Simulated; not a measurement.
Level of theory: DFT PBE, scalar-relativistic, plane waves, PAW. All cells share a 420 eV cutoff and Γ-centred k meshes spaced about 0.3 Å⁻¹ or finer (0.25 for metals, 2π included). No spin polarisation.

Temperature and zero-point effects are left out.

Two relaxed structures of Al2W3:

A.

```xyz
5
Lattice="-1.6540 1.6540 7.1120 1.6540 -1.6540 7.1120 1.6540 1.6540 -7.1120" Properties=species:S:1:pos:R:3 pbc="T T T"
Al    0.0000    0.0000    5.7364
Al    0.0000    0.0000    8.4876
W     0.0000    0.0000    2.8929
W     0.0000    0.0000   11.3310
W     0.0000    0.0000    0.0000
```

B.

```xyz
5
Lattice="-1.6087 1.6087 7.5639 1.6087 -1.6087 7.5639 1.6087 1.6087 -7.5639" Properties=species:S:1:pos:R:3 pbc="T T T"
Al    0.0000    0.0000    3.0318
Al    0.0000    0.0000   12.0960
W     0.0000    0.0000    0.0000
W     0.0000    0.0000    6.0358
W     0.0000    0.0000    9.0920
```

Question: Which would you expect to be lower, and how large is the difference?

Answer: B is lower, by 106 meV/atom. A has space group I4/mmm (No. 139), 15.6 Å³/atom and no gap on its mesh; B has Al and W ordered on bcc sites, space group I4/mmm (No. 139), 15.7 Å³/atom and no gap. Counting all near atoms (those within 1.25 times the shortest distance at each site; a plus sign parts nearer from farther groups; a slash parts the counts of unlike sites), A has Al 10+4, W 10+4 and B has Al 8+6, W 14/8+6. Both come from trial cells of a structure search.

Spin–orbit coupling, which can matter for W, is left out. With atoms moved at random, B came back. A had no clear such test and can be a saddle point.

Wall time of the runs, where recorded: PBE cell relaxation (2 runs, 5 atoms), 2 to 2.3 min each on one thread; PBE phonon run, 11 min on 3 threads. They ran on Intel Xeon Platinum 8259CL (Skylake/Cascade Lake). Launch command of the longest: `dft run input.yaml --threads 3 --pin off --max-ram 7680MiB --backend cpu --events-out ev --progress --plain --runs-dir out`. This isn't a like-for-like benchmark. The hosts were shared, and the program was a development build.
